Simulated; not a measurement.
## F started midway between two neighbours in 4H-SiC, 97 atoms, charge 0

The calculation used DFT, PBEsol, PAW, plane waves.

Command:

```sh
dft run in.yaml --threads 7 --pin off --max-ram 13300MiB --runs-dir r --events-out ev --progress --plain
```

The input less its lattice and atoms (starting moments on atoms near the defect: 1 μB in all):

```yaml
crystal:
  symmetry: { detect: false }
kpoints:
  mp_grid: { grid: [1, 1, 1], shift: [0.25, 0.25, 0.25] }
hamiltonian:
  xc: pbesol
magnetization:
  spin_polarized: true
scf:
  occupations: { method: fermi_dirac, width: 0.01 }
relax:
  f_tol: 0.03
  max_steps: 80
  escape_saddle: false
  adjacent_minimum: "off"
output:
  forces: true
  eigenvalues: true
  populations: true
```

Start:

```
Si C F
1.0
     9.23420    0.00000    0.00000
     0.00000   10.66274    0.00000
     0.00000    0.00000   10.07595
Si C F
48 48 1
Direct
  0.00005 0.00138 0.50076
  0.33309 0.99991 0.50268
  0.16278 0.24617 0.49926
  0.99924 0.49285 0.49861
  0.66663 0.00173 0.50226
  0.49816 0.25326 0.50264
  0.29560 0.52763 0.51512
  0.16766 0.74466 0.49735
  0.83403 0.25132 0.50128
  0.66710 0.49920 0.50272
  0.50229 0.74513 0.49972
  0.83550 0.74461 0.50334
  0.99709 0.16877 0.24714
  0.33343 0.16941 0.24914
  0.16367 0.41780 0.24947
  0.99920 0.66521 0.25267
  0.67046 0.16559 0.24739
  0.50056 0.41657 0.25033
  0.33388 0.66614 0.24880
  0.16753 0.91753 0.25130
  0.83104 0.41480 0.24806
  0.66597 0.66643 0.25090
  0.50121 0.91645 0.24995
  0.83465 0.91903 0.24799
  0.16686 0.08368 0.75252
  0.99836 0.33089 0.75372
  0.49985 0.08490 0.74601
  0.33149 0.33416 0.75035
  0.16543 0.58198 0.75187
  0.00071 0.83239 0.75253
  0.82945 0.08065 0.74888
  0.66661 0.33564 0.74921
  0.49580 0.58527 0.75000
  0.33359 0.83385 0.74930
  0.83272 0.58443 0.74872
  0.66767 0.83696 0.75211
  0.00145 0.00152 0.00045
  0.33287 0.99952 0.99844
  0.17023 0.25209 0.99770
  0.99865 0.49833 0.99801
  0.66729 0.99803 0.99872
  0.49853 0.24832 0.00210
  0.33594 0.49783 0.99972
  0.16517 0.75080 0.99923
  0.83215 0.25172 0.99903
  0.66466 0.49777 0.00102
  0.49806 0.75081 0.00096
  0.83375 0.75120 0.00080
  0.00728 0.99696 0.18769
  0.33265 0.00165 0.18974
  0.16710 0.25028 0.18422
  0.00355 0.49892 0.18327
  0.67108 0.99910 0.18486
  0.49976 0.24651 0.18730
  0.33401 0.50002 0.18871
  0.16630 0.74992 0.18737
  0.83616 0.24837 0.18643
  0.66656 0.49850 0.19194
  0.50165 0.75088 0.18825
  0.83579 0.74923 0.18477
  0.00064 0.99768 0.68854
  0.33117 0.00074 0.68647
  0.16373 0.24937 0.68948
  0.00441 0.49876 0.68807
  0.67179 0.00146 0.68700
  0.49800 0.24914 0.68844
  0.33263 0.49708 0.68782
  0.16799 0.75221 0.68685
  0.83313 0.24718 0.68786
  0.67025 0.49910 0.68631
  0.49829 0.75244 0.68483
  0.83351 0.74895 0.68676
  0.99910 0.16581 0.43475
  0.33532 0.16706 0.43926
  0.17197 0.41554 0.43738
  0.99664 0.66612 0.43654
  0.66460 0.16734 0.43892
  0.54100 0.39676 0.42339
  0.33091 0.66865 0.43846
  0.16787 0.91711 0.43709
  0.83523 0.41785 0.43910
  0.66488 0.66473 0.43569
  0.50324 0.91533 0.43583
  0.83078 0.91550 0.43964
  0.16746 0.08397 0.93733
  0.00174 0.33404 0.93740
  0.50031 0.08170 0.93967
  0.33499 0.33365 0.93704
  0.16730 0.58410 0.93998
  0.99872 0.83399 0.93607
  0.83252 0.08200 0.93748
  0.66400 0.33333 0.93541
  0.49938 0.58397 0.94073
  0.33407 0.83345 0.93927
  0.83284 0.58709 0.93853
  0.66602 0.83329 0.94091
  0.41242 0.46160 0.46609
```

Steps:

```json
{"step": "start", "energy less the first (eV)": "0.000", "largest force component (eV/Å)": "11.963"}
{"step": "1", "energy less the first (eV)": "-3.417", "largest force component (eV/Å)": "5.845"}
{"step": "2", "energy less the first (eV)": "-4.459", "largest force component (eV/Å)": "1.037"}
{"step": "3", "energy less the first (eV)": "-4.651", "largest force component (eV/Å)": "1.513"}
{"step": "4", "energy less the first (eV)": "-4.709", "largest force component (eV/Å)": "2.159"}
{"step": "5", "energy less the first (eV)": "-4.966", "largest force component (eV/Å)": "0.556"}
{"step": "6", "energy less the first (eV)": "-5.002", "largest force component (eV/Å)": "0.184"}
{"step": "7", "energy less the first (eV)": "-5.018", "largest force component (eV/Å)": "0.214"}
{"step": "8", "energy less the first (eV)": "-5.031", "largest force component (eV/Å)": "0.188"}
{"step": "9", "energy less the first (eV)": "-5.038", "largest force component (eV/Å)": "0.161"}
{"step": "10", "energy less the first (eV)": "-5.040", "largest force component (eV/Å)": "0.186"}
{"step": "11", "energy less the first (eV)": "-5.043", "largest force component (eV/Å)": "0.070"}
{"step": "12", "energy less the first (eV)": "-5.043", "largest force component (eV/Å)": "0.016"}
```

End:

```xyz
97
Lattice="9.2342 0.0000 0.0000 0.0000 10.6627 0.0000 0.0000 0.0000 10.0759" Properties=species:S:1:pos:R:3 pbc="T T T"
Si    0.0126    0.0088    5.0321
Si    3.0973    0.0091    5.0247
Si    1.5587    2.6782    5.0172
Si    9.1760    5.3553    5.0440
Si    6.1922   10.6139    5.0315
Si    4.7387    2.5899    4.9940
Si    2.7190    5.4995    5.2178
Si    1.5145    8.0310    5.0473
Si    7.7193    2.6516    5.0241
Si    6.2142    5.3537    5.0304
Si    4.6305    7.9966    5.0434
Si    7.7016    8.0068    5.0332
Si    0.0099    1.7847    2.5126
Si    3.0945    1.7792    2.4981
Si    1.5269    4.4620    2.5127
Si    9.2317    7.1119    2.5153
Si    6.1728    1.7649    2.5031
Si    4.6816    4.4094    2.4109
Si    3.0831    7.0979    2.5172
Si    1.5479    9.7836    2.5163
Si    7.6883    4.4483    2.5110
Si    6.1608    7.1113    2.5012
Si    4.6242    9.7765    2.5119
Si    7.7063    9.7751    2.5099
Si    1.5468    0.9134    7.5468
Si    0.0038    3.5723    7.5498
Si    4.6316    0.8870    7.5467
Si    3.0853    3.5809    7.5603
Si    1.4590    6.2897    7.6483
Si    9.2178    8.9190    7.5592
Si    7.6969    0.9057    7.5486
Si    6.1608    3.5566    7.5418
Si    4.5840    6.2585    7.5669
Si    3.0684    8.9077    7.5562
Si    7.6650    6.2376    7.5493
Si    6.1536    8.8968    7.5577
Si    0.0019    0.0172   10.0701
Si    3.0810    0.0056   10.0664
Si    1.5437    2.6794   10.0737
Si    9.2117    5.3420    0.0084
Si    6.1593    0.0016   10.0662
Si    4.6263    2.6522   10.0372
Si    3.0723    5.3386    0.0004
Si    1.5294    8.0193    0.0219
Si    7.6978    2.6778   10.0663
Si    6.1644    5.3489   10.0384
Si    4.6118    8.0043    0.0005
Si    7.6928    8.0065   10.0697
C     0.0092    0.0075    1.8820
C     3.0846   10.6621    1.8758
C     1.5470    2.6789    1.8901
C     9.2250    5.3400    1.8813
C     6.1667   10.6531    1.8738
C     4.6317    2.6304    1.8247
C     3.0932    5.3216    1.9015
C     1.5442    8.0033    1.9058
C     7.7033    2.6713    1.8797
C     6.1882    5.3595    1.8225
C     4.6147    7.9979    1.8913
C     7.7012    8.0024    1.8796
C     0.0016    0.0243    6.9205
C     3.0807    0.0147    6.9150
C     1.5493    2.6924    6.9119
C     9.2058    5.3582    6.9350
C     6.1690   10.6596    6.9184
C     4.6502    2.6496    6.9246
C     2.9743    5.4482    7.0669
C     1.5141    8.0322    6.9350
C     7.7053    2.6803    6.9123
C     6.1131    5.3449    6.9148
C     4.6101    8.0206    6.9248
C     7.6868    8.0119    6.9211
C     0.0295    1.7768    4.4033
C     3.1178    1.7722    4.3849
C     1.4155    4.4823    4.3899
C     9.2303    7.1190    4.4130
C     6.2386    1.6774    4.3932
C     5.1610    4.1951    4.1353
C     3.0807    7.1074    4.4222
C     1.5534    9.7853    4.4095
C     7.7172    4.4356    4.4077
C     6.1650    7.1186    4.4009
C     4.6285    9.7611    4.4070
C     7.7282    9.7555    4.4026
C     1.5433    0.9028    9.4448
C     0.0044    3.5683    9.4457
C     4.6216    0.8760    9.4307
C     3.0836    3.5608    9.4487
C     1.5083    6.2453    9.5129
C     9.2294    8.9032    9.4525
C     7.6958    0.8998    9.4437
C     6.1635    3.5656    9.4324
C     4.6113    6.2317    9.4526
C     3.0707    8.8897    9.4499
C     7.6932    6.2385    9.4280
C     6.1524    8.8878    9.4488
F     3.5220    4.0682    5.3341
```

The calculation finished and met its thresholds.

Time: 4.8 min of wall time on 7 threads of a Neoverse-V2 processor, on a host shared with other runs; peak host memory 3.2 GiB.

(1) How much energy did the relaxation gain, and which atom moved most?

The moment started at 1 μB and ended at 1.0 μB; no other spin state is shown. The one k point has no symmetry partners, which can distort the end along one axis.

## Answers

(1) 5.04 eV in 12 steps, from a start with small random displacements (neighbours that lie too close to an added atom are first pushed off); atom 97 (F) moved 1.10 Å, the median atom 0.04 Å (drift of the whole cell removed).
